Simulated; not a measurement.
# LuAs (CsCl type): a single-point run

The task is a single-point run on LuAs (CsCl type). The structure is shown as the input types it.

Computed with an electronic-structure code (DFT r2SCAN, scalar-relativistic, plane waves, PAW, unless a step's input says otherwise).

1 further run of the same task is left out (it didn't finish).

**1. The system as given**

It takes space group Pm-3m (No. 221, cubic). Conventional cell: a = 3.494 Å, b = 3.494 Å, c = 3.494 Å, α = 90.00°, β = 90.00°, γ = 90.00°. Around Lu (site symmetry m-3m) lie 8 As at 3.03 Å. As (site symmetry m-3m) is surrounded by 8 Lu at 3.03 Å.

Coordinates:

```
CELL_PARAMETERS angstrom
3.49401 0.00000 0.00000
0.00000 3.49401 0.00000
0.00000 0.00000 3.49401
ATOMIC_POSITIONS crystal
Lu 0.00000 0.00000 0.00000
As 0.50000 0.50000 0.50000
```

**2. Input and run**

File input.yaml:

```yaml
crystal:
  lattice:
    - [3.4940065074, 0.0, 0.0]
    - [0.0, 3.4940065074, 0.0]
    - [0.0, 0.0, 3.4940065074]
  atoms:
    - { symbol: Lu, position: [0.0, 0.0, 0.0] }
    - { symbol: As, position: [0.5, 0.5, 0.5] }
basis:
  ecutwfc: 500
  ecutrho_ratio: 4
kpoints:
  mp_grid: { grid: [10, 10, 10] }
hamiltonian:
  xc: r2scan
scf:
  occupations: { method: gaussian, width: 0.05 }
  max_iter: 75
output:
  forces: true
  stress: true
magnetization:
  spin_polarized: true
  initial_magnetization: 40
```

Run with:

```console
dft run input.yaml --threads 2 --pin off --max-ram 2662MiB --backend cpu --events-out ev --progress --plain --runs-dir out
```

Q: Will this input give a usable result? If not, why, and what should change?

The run converged and reported no error, with warnings (given moment on shells, seeded moment not kept, stability check not made). Its log warns: «where an SCF of this run starts from atoms to list the orders of its open shells, Lu (site 0, from 0) starts with 0.04 μB on its 4f shell and 1.04 μB on its 5d shell ...»

In the input, magnetization.spin_polarized is true; magnetization.initial_magnetization is 40. The risk: unrealistic starting moment. The run ends with a total moment of 0.00 μB. It still converged here, which does not make the setting sound.

To check: delete magnetization.spin_polarized and magnetization.initial_magnetization (the default then holds).

Run times: of two timed runs behind this (inputs of 2 atoms), the shorter took 5.7 s of wall time and the longer 32 s, on 2 threads of Arm Neoverse V1. Among them: r2SCAN single point, 5.7 s. The hosts were shared, so the times are rough. The program was a development build.
